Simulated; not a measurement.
P2O5: from a guess to a relaxed structure

Level of theory: DFT PBE, scalar-relativistic, plane waves, PAW. Cutoff 420 eV, Gaussian smearing, Γ-centred meshes. Cell and atoms relax first on a coarse mesh and then on a converged one. In between, the cell is made exact in the group found at 0.06 Å. The steps can't lower the symmetry of their start. No spin polarisation.

The guess for P2O5 was made by a generator: 5-connected net, bridging atoms on its edges, bridges bent (I422, No. 97). The dimensions are guesses.

Space group I422 (No. 97). a = 4.534 Å, b = 4.534 Å, c = 7.812 Å, α = 90.00°, β = 90.00°, γ = 90.00°
| atom | site | symmetry | x | y | z |
| --- | --- | --- | --- | --- | --- |
| P | 4e | 4.. | 0.0000 | 0.0000 | 0.2919 |
| O | 8j | ..2 | 0.8046 | 0.6954 | 0.2500 |
| O | 2b | 422 | 0.5000 | 0.5000 | 0.0000 |

The zero of energy is the elements' standard structures at the same level (O₂ as a molecule); no fitted shifts are applied. The references include black phosphorus.

**Question.** What does it relax into?

**Answer.** The symmetry stays I422 (No. 97). The volume per atom shrinks by 4.8 %, from 11.5 to 10.9 Å³. The shortest distance goes from 1.63 Å (P–O) to 1.58 Å (P–O). Conventional cell: a = 4.462 Å, c = 7.681 Å. Around P lie 5 O at 1.58–1.65 Å; around O on a site of symmetry 2 lie 2 P at 1.65 Å; O on a site of symmetry 422 has 2 P at 1.58 Å.

```
CELL_PARAMETERS angstrom
-2.23094 2.23094 3.84041
2.23094 -2.23094 3.84041
2.23094 2.23094 -3.84041
ATOMIC_POSITIONS crystal
P 0.29365 0.29365 0.00000
P 0.70635 0.70635 0.00000
O 0.94320 0.05680 0.50000
O 0.44320 0.94320 0.88639
O 0.05680 0.55680 0.11361
O 0.55680 0.44320 0.50000
O 0.50000 0.50000 0.00000
```

**Question.** How does it come out in energy, and is it a metal?

**Answer.** The formation energy is −1.529 eV/atom and the gap on the 8×8×8 mesh of the 7-atom cell is 2.61 eV.

The last run used Gaussian smearing of 0.02 eV. Kohn–Sham gaps at this level usually fall short of measured ones. The reference form of P is held partly by dispersion forces, which this level lacks. Symmetry constrained the relaxation, so the result can be a saddle point. Another cell of P2O5 relaxed alike, in C2, lies 0.38 eV/atom lower, so this cell isn't the stable form at this level.

Wall time of the runs with 7 atoms in the input, where recorded: PBE single point, 8.8 s; PBE cell relaxation (3 runs), 56 s to 3.9 min each. They ran on one thread of Arm Neoverse V1. Launch command: `dft run input.yaml --threads 1 --pin off --max-ram 2560MiB --backend cpu --events-out ev --progress --plain --runs-dir out`. This isn't a like-for-like benchmark. The hosts were shared, so the times are rough. The program was a development build.
